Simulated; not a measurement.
Method: DFT PBE, scalar-relativistic, plane waves, PAW. Settings: cutoff 420 eV, Γ-centred meshes spaced at most about 0.3 Å⁻¹, and about 0.25 Å⁻¹ or finer for metals (2π included), Gaussian smearing. No spin polarisation.

Each guess is relaxed in cell and atoms at zero pressure, on a coarse mesh first where it starts far from rest and then on a converged one. The steps can't lower the symmetry of the start, but it can rise. Energies are static (0 K, no zero-point motion).

Two unrelaxed guesses for PbS:

A.

```yaml
crystal:
  lattice:
    - [3.62907, -2.07100, 0.00000]
    - [3.62907, 2.07100, 0.00000]
    - [-2.40755, 0.00000, 3.54844]
  atoms:
    - { symbol: Pb, position: [0.00161, 0.00161, 0.99951] }
    - { symbol: S, position: [0.45399, 0.45399, 0.36729] }
```

B.

```yaml
crystal:
  lattice:
    - [3.24135, 0.00000, 0.00000]
    - [-1.62068, 2.80709, 0.00000]
    - [0.00000, 0.00000, 5.18687]
  atoms:
    - { symbol: Pb, position: [0.00000, 0.00000, 0.50000] }
    - { symbol: S, position: [0.66667, 0.33333, 0.00000] }
```

**Question.** Do they relax into the same structure? If not, which is lower?

**Answer.** No. A ends lower, by 123 meV/atom. A: Cm at 26.7 Å³/atom → Fm-3m (rock salt type) at 27.1 Å³/atom; B: P-6m2 at 23.6 Å³/atom → P-6m2 (tungsten carbide type) at 27.4 Å³/atom. Counting S atoms around Pb (those within 1.25 times the shortest such distance or 1.15 times the sum of covalent radii; the shortest distance is added where it is long for a bond), the end of A and the end of B both have Pb 6 from 3.0 Å. End of A. Conventional cell: a = 6.010 Å. Around Pb lie 6 S at 3.00 Å; S is surrounded by 6 Pb at 3.00 Å. End of B. Conventional cell: a = 4.088 Å, c = 3.789 Å. Around Pb lie 6 S at 3.03 Å; S is surrounded by 6 Pb at 3.03 Å.

Ends held by symmetry can be saddle points. Spin–orbit coupling, which can matter for Pb, is left out.
